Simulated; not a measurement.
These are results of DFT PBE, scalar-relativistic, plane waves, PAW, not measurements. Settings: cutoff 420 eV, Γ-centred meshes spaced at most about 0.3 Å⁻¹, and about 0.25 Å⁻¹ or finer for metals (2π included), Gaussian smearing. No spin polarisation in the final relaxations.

All energies are static (0 K, no zero-point motion).

Two relaxed structures of Si3AsF:

1.

```cif
data_structure
_symmetry_space_group_name_H-M 'Pm-3m'
_symmetry_Int_Tables_number 221
_cell_length_a 4.8828
_cell_length_b 4.8828
_cell_length_c 4.8828
_cell_angle_alpha 90.000
_cell_angle_beta 90.000
_cell_angle_gamma 90.000
_cell_volume 116.41
loop_
_atom_site_label
_atom_site_type_symbol
_atom_site_symmetry_multiplicity
_atom_site_Wyckoff_symbol
_atom_site_fract_x
_atom_site_fract_y
_atom_site_fract_z
_atom_site_occupancy
Si1 Si 3 d 0.50000 0.00000 0.00000 1
As1 As 1 a 0.00000 0.00000 0.00000 1
F1 F 1 b 0.50000 0.50000 0.50000 1
```

2.

```cif
data_structure
_symmetry_space_group_name_H-M 'Pm-3m'
_symmetry_Int_Tables_number 221
_cell_length_a 4.4582
_cell_length_b 4.4582
_cell_length_c 4.4582
_cell_angle_alpha 90.000
_cell_angle_beta 90.000
_cell_angle_gamma 90.000
_cell_volume 88.61
loop_
_atom_site_label
_atom_site_type_symbol
_atom_site_symmetry_multiplicity
_atom_site_Wyckoff_symbol
_atom_site_fract_x
_atom_site_fract_y
_atom_site_fract_z
_atom_site_occupancy
Si1 Si 3 c 0.00000 0.50000 0.50000 1
As1 As 1 a 0.00000 0.00000 0.00000 1
F1 F 1 b 0.50000 0.50000 0.50000 1
```

Question: Which placement of the atoms is lower in energy, and by how much?

Answer: Cell 2 is lower, by 0.37 eV/atom. The two share one framework of sites and differ in which element sits where. Cell 1 has the antiperovskite type, space group Pm-3m (No. 221), 23.3 Å³/atom and no gap on its mesh; cell 2 has the antiperovskite type, space group Pm-3m (No. 221), 17.7 Å³/atom and no gap. Counting As or Si atoms around F (for each partner element, those within 1.25 times its shortest distance or 1.15 times the sum of covalent radii, where it is the nearest in units of that sum or under 1.3; the shortest distance is added where it is long for a bond), cell 1 has F 12 from 3.5 Å and cell 2 has F 6 from 2.2 Å. The denser one is the lower, and pressure would at first widen the difference. Even the lower one lies +0.52 eV/atom against the reference forms of the elements (uncorrected), so neither is stable at this level. In cell 1, around Si lie 2 As at 2.44 Å, 4 F at 3.45 Å and 8 Si at 3.45 Å; around As lie 6 Si at 2.44 Å; F is surrounded by 12 Si at 3.45 Å (long contacts). In cell 2, Si is surrounded by 2 F at 2.23 Å, 4 As at 3.15 Å and 8 Si at 3.15 Å; around As lie 12 Si at 3.15 Å; around F lie 6 Si at 2.23 Å. Both come from invented guesses. A third cell relaxed alike, in R32, lies 0.46 eV/atom below the lower of the two.

Cells relaxed within their symmetry can be saddle points.

Timing: 3 of the runs behind this (PBE cell relaxation; inputs of 5 atoms) needed 13 s to 5 min of wall time each, on one thread of Intel Xeon at 2.7 GHz. Launch command: `dft run input.yaml --threads 1 --pin off --max-ram 2560MiB --backend cpu --events-out ev --progress --plain --runs-dir out`. The hosts were shared with other jobs. The program was a development build.
